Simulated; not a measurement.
Structure: Na3P (BiF3 type), at its r2SCAN minimum. Space group Fm-3m (No. 225), cubic; a = 6.916 Å in the conventional setting, 20.68 Å³ an atom. Na has 4 Na at 2.99 Å and 4 P at 2.99 Å; Na has 8 Na at 2.99 Å and 6 P at 3.46 Å; P has 14 Na at 2.99–3.46 Å.

```xyz
4
Lattice="0.0000 3.4581 3.4581 3.4581 0.0000 3.4581 3.4581 3.4581 0.0000" Properties=species:S:1:pos:R:3 pbc="T T T"
Na    1.7291    1.7291    1.7291
Na    5.1872    5.1872    5.1872
Na    3.4581    3.4581    3.4581
P     0.0000    0.0000    0.0000
```

5 runs of a PAW code on this cell differ in the functional (and in the settings that go with it). Levels are in eV from each run's valence top; v1 is the last filled band, c1 the first empty one.

Run A, mean stress +0.1 GPa (compression positive):

| point | v4 | v3 | v2 | v1 | c1 | c2 |
| --- | --- | --- | --- | --- | --- | --- |
| Γ | -9.53 | 0.00 | 0.00 | 0.00 | 1.37 | 5.67 |
| X | -8.89 | -2.36 | -0.87 | -0.87 | 1.96 | 4.00 |
| U | -8.90 | -2.04 | -1.73 | -0.68 | 2.82 | 5.05 |

Run B, mean stress -1.5 GPa (compression positive):

| point | v4 | v3 | v2 | v1 | c1 | c2 |
| --- | --- | --- | --- | --- | --- | --- |
| Γ | -8.55 | 0.00 | 0.00 | 0.00 | 0.52 | 4.77 |
| X | -7.98 | -2.19 | -0.79 | -0.79 | 1.19 | 3.12 |
| U | -7.98 | -1.90 | -1.63 | -0.62 | 2.02 | 4.11 |

Run C, mean stress 0.0 GPa (compression positive):

| point | v4 | v3 | v2 | v1 | c1 | c2 |
| --- | --- | --- | --- | --- | --- | --- |
| Γ | -8.87 | 0.00 | 0.00 | 0.00 | 1.31 | 5.36 |
| X | -8.30 | -2.13 | -0.79 | -0.79 | 1.79 | 3.79 |
| U | -8.30 | -1.84 | -1.56 | -0.62 | 2.61 | 4.78 |

Run D, mean stress -0.1 GPa (compression positive):

| point | v4 | v3 | v2 | v1 | c1 | c2 |
| --- | --- | --- | --- | --- | --- | --- |
| Γ | -9.24 | 0.00 | 0.00 | 0.00 | 1.72 | 5.87 |
| X | -8.63 | -2.24 | -0.83 | -0.83 | 2.22 | 4.27 |
| U | -8.64 | -1.94 | -1.64 | -0.66 | 3.07 | 5.30 |

Run E, mean stress +1.7 GPa (compression positive):

| point | v4 | v3 | v2 | v1 | c1 | c2 |
| --- | --- | --- | --- | --- | --- | --- |
| Γ | -12.49 | 0.00 | 0.00 | 0.00 | 6.83 | 11.34 |
| X | -11.64 | -2.94 | -1.13 | -1.13 | 7.18 | 9.49 |
| U | -11.65 | -2.53 | -2.09 | -0.88 | 8.16 | 10.77 |

Question: Match the runs to LDA, r2SCAN, r2SCANh, HSE06, Hartree-Fock.

Answer: A is HSE06, B is LDA, C is r2SCAN, D is r2SCANh, E is Hartree-Fock. In order of the gap: LDA 0.52, r2SCAN 1.31, HSE06 1.37, r2SCANh 1.72, Hartree-Fock 6.83 eV.

Spin-unpolarised throughout. Whether this structure exists isn't addressed.

The program warns that its thresholds are loose for a hybrid's stress.

The meshes of the hybrids are coarse, so their gaps aren't converged to the digits shown.

Run times: 8 timed runs behind this (inputs of 4 atoms) took 2.2 to 70 s of wall time each (median 13 s), on 2 threads of Arm Neoverse N1. For example: LDA single point, 2.2 s; r2SCAN single point, 5.3 s; r2SCAN relaxation, 15 s; HSE06 single point, 56 s; r2SCANh single point, 70 s. Launch command: `dft run input.yaml --threads 2 --pin off --max-ram 2211MiB --backend cpu --events-out ev --progress --plain --runs-dir out`. The times give a sense of scale, and aren't a controlled comparison. The hosts were shared with other jobs. The program was a development build.
